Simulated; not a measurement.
Level of theory: DFT PBE, scalar-relativistic, plane waves, PAW. All cells share a 420 eV cutoff and Γ-centred k meshes spaced at most about 0.3 Å⁻¹ (about 0.25 or finer for metals, 2π included). No spin polarisation in the final relaxations.

These are static total energies at zero pressure.

Compare these two cells of Li, each relaxed at this level.

A. Space group Fm-3m (No. 225), cubic, a = 4.322 Å. Li is surrounded by 12 Li at 3.06 Å.

B. Space group P6_3/mcm (No. 193), hexagonal, a = 5.749 Å, c = 5.670 Å. Li on a site of symmetry m2m is surrounded by 6 Li at 2.84–2.87 Å and 4 Li at 3.19–3.22 Å; Li on a site of symmetry -3m has 2 Li at 2.84 Å and 12 Li at 3.19–3.22 Å.

Question: Which would you expect to be lower, and how large is the difference?

Answer: A is lower, by 29 meV/atom. A has the fcc type, space group Fm-3m (No. 225), 20.2 Å³/atom and no gap on its mesh; B has space group P6_3/mcm (No. 193), 20.3 Å³/atom and no gap. Counting all near atoms (those within 1.25 times the shortest distance at each site; a plus sign parts nearer from farther groups; a slash parts the counts of unlike sites), A has Li 12 and B has Li 6+4/2+12. Both come from invented guesses. The part of the Crystallography Open Database at hand lists Li in space groups No. 166, 191, 194, 225, 229; sharing a group (Fm-3m) doesn't make a cell the listed structure.

Cells relaxed within their symmetry can be saddle points; a later kick test found a lower structure for Li P6_3/mcm.

Cost: of two of the runs behind this (PBE cell relaxation), the shorter took 26 s of wall time and the longer 3.1 min, on one thread of Arm Neoverse V1 or Arm Neoverse V2. Launch command: `dft run input.yaml --threads 1 --pin off --max-ram 2560MiB --backend cpu --events-out ev --progress --plain --runs-dir out`. The hosts were shared with other jobs. The program was a development build.
